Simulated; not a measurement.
# YPO4 — O-17 NMR of the central transition

Cell: an entry of the Crystallography Open Database (COD), ions relaxed with PBE at fixed cell.

Space group I4_1/amd:1 (No. 141); a = 6.8817, c = 6.0177 Å.

| site | Wyckoff | site symmetry | x | y | z |
| --- | --- | --- | --- | --- | --- |
| Y | 4a | -4m2 | 0.0000 | 0.5000 | 0.2500 |
| P | 4b | -4m2 | 0.0000 | 0.0000 | 0.5000 |
| O | 16h | .m. | 0.0000 | 0.1760 | 0.3394 |

One atom of each set is listed; the run and its k-mesh use a cell of 12 atoms with edges of 5.72, 5.72, 5.72 Å.

Method: Kohn–Sham DFT, PBE, plane waves and PAW, with spin–orbit coupling, 420 eV cutoff, Γ-centred 5×5×5 k-points, Fermi–Dirac smearing 0.02 eV.

O-17 has I = 5/2 and Q = -25.58 mb (Pyykkö 2018); at 28.2 T its Larmor frequency is ν₀ = 162.8 MHz. Only the quadrupole interaction is simulated: positions count from each site's isotropic chemical shift, and J coupling is left out, as are shift anisotropy and dipolar coupling, which fast spinning averages.

Simulated pattern of one O site (fast magic-angle spinning, Gaussian broadening 0.1 kHz):

| offset (kHz) | height |
| --- | --- |
| -3.025 | 0 |
| -2.900 | 4 |
| -2.774 | 7 |
| -2.649 | 8 |
| -2.523 | 8 |
| -2.398 | 8 |
| -2.272 | 9 |
| -2.147 | 9 |
| -2.021 | 16 |
| -1.896 | 50 |
| -1.770 | 81 |
| -1.645 | 84 |
| -1.519 | 63 |
| -1.394 | 57 |
| -1.268 | 55 |
| -1.142 | 55 |
| -1.017 | 56 |
| -0.891 | 61 |
| -0.766 | 69 |
| -0.640 | 94 |
| -0.515 | 100 |
| -0.389 | 71 |
| -0.264 | 24 |
| -0.138 | 0 |

**Question.** Which |C_Q| and η does the pattern imply?

**Answer.** The pattern spans 2.63 kHz before broadening and its centre of gravity is at -1.17 kHz, which fixes P_Q; the places of the horns and steps fix η. That gives P_Q = 5.64 MHz, |C_Q| = 5.61 MHz and η = 0.17. The sign of C_Q can't be read from the pattern.

At O V_zz points along its shortest bond, to P (within 4°).

At this cell the principal stresses reach 5 GPa in size with PBE, which can matter for small gradients.

Hardware: 1 thread of Arm Neoverse V2 (aarch64; 32 cores open to the job, memory cap 2.5 GiB, no GPU), a shared host with a load of 0.7 a core. Wall time 1.8 min, CPU time 1.8 min, peak memory 0.97 GiB.
